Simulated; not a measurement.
# BaMgF4: the cell at several levels of theory

Aim: relax BaMgF4 in the fluorite host structure with PBE, r2SCAN and PBEsol and see how far the functionals disagree on the cell. This is a trial cell built on a prototype, not taken from a measured structure, and it needn't be the compound's ground state.

Program: an electronic-structure code. PAW datasets, plane waves, zero pressure. No spin polarisation and no zero-point or thermal motion; the cell was built from a prototype and may be hypothetical.

### 1 The system as given

This is the cell as the run starts from it, not yet at rest; its lengths are not the crystal's.

It is trigonal, R-3m (No. 166); a = 3.922 Å, c = 19.212 Å in the conventional setting, 14.22 Å³ an atom. Near Mg stand 8 F at 2.40 Å; near F stand 3 Ba at 2.40 Å and 1 Mg at 2.40 Å; near F stand 3 Mg at 2.40 Å and 1 Ba at 2.40 Å; near Ba stand 8 F at 2.40 Å.

Structure file:

```cif
data_structure
_symmetry_space_group_name_H-M 'R-3m:H'
_symmetry_Int_Tables_number 166
_cell_length_a 3.9217
_cell_length_b 3.9217
_cell_length_c 19.2124
_cell_angle_alpha 90.000
_cell_angle_beta 90.000
_cell_angle_gamma 120.000
_cell_volume 255.90
loop_
_atom_site_label
_atom_site_type_symbol
_atom_site_symmetry_multiplicity
_atom_site_Wyckoff_symbol
_atom_site_fract_x
_atom_site_fract_y
_atom_site_fract_z
_atom_site_occupancy
Mg1 Mg 3 a 0.00000 0.00000 0.00000 1
F1 F 6 c 0.33333 0.66667 0.79167 1
F2 F 6 c 0.66667 0.33333 0.70833 1
Ba1 Ba 3 b 0.66667 0.33333 0.83333 1
```

### 2 Relaxing with PBE

input.yaml

```yaml
crystal:
  lattice:
    - [1.96085642, 1.13210098, 6.40413026]
    - [-1.96085642, 1.13210098, 6.40413026]
    - [0.0, -2.26420197, 6.40413026]
  atoms:
    - { symbol: Mg, position: [0.0, 0.0, 0.0] }
    - { symbol: F, position: [0.125, 0.125, 0.125] }
    - { symbol: F, position: [0.375, 0.375, 0.375] }
    - { symbol: Ba, position: [0.5, 0.5, 0.5] }
    - { symbol: F, position: [0.625, 0.625, 0.625] }
    - { symbol: F, position: [0.875, 0.875, 0.875] }
kpoints:
  mp_grid: { grid: [8, 8, 8] }
hamiltonian:
  xc: pbe
scf:
  occupations: { method: fermi_dirac, width: 0.02 }
relax:
  f_tol: 0.005
  cell: {}
```

Command:

```sh
> dft run input.yaml --threads 4 --pin off --max-ram 6451MiB --backend cpu --events-out ev --progress --plain --runs-dir out
```

Further steps of the session: Relaxation with r2SCAN; PBEsol: cell and atoms.

**Question.** What will these runs give? Wanted: for each run, a; c; volume; space group; SCF geometries.

As calculated:

| level | a (Å) | c (Å) | volume (Å³/atom) | space group | SCF geometries |
| --- | --- | --- | --- | --- | --- |
| PBE | 4.151 | 18.489 | 15.325 | R-3m | 13 |
| r2SCAN | 4.089 | 18.383 | 14.789 | R-3m | 5 |
| PBEsol | 4.070 | 18.353 | 14.628 | R-3m | 9 |

What this shows: From the start to the first minimum the volume moved by +7.8 %. The volume runs from PBEsol (least) to PBE (most), a spread of 4.8 %, or 1.6 % in length if all axes shared it alike. The meshes differ: PBE 8×8×8, r2SCAN 6×6×6, PBEsol 6×6×6.

Wall time of the runs with 6 atoms in the input: PBEsol relaxation, 21 s; r2SCAN relaxation, 23 s; PBE relaxation, 48 s. They ran on 4 threads of Intel Xeon Platinum 8259CL (Skylake/Cascade Lake). This isn't a like-for-like benchmark. The machines were shared, so the times are rough. The program was a development build.
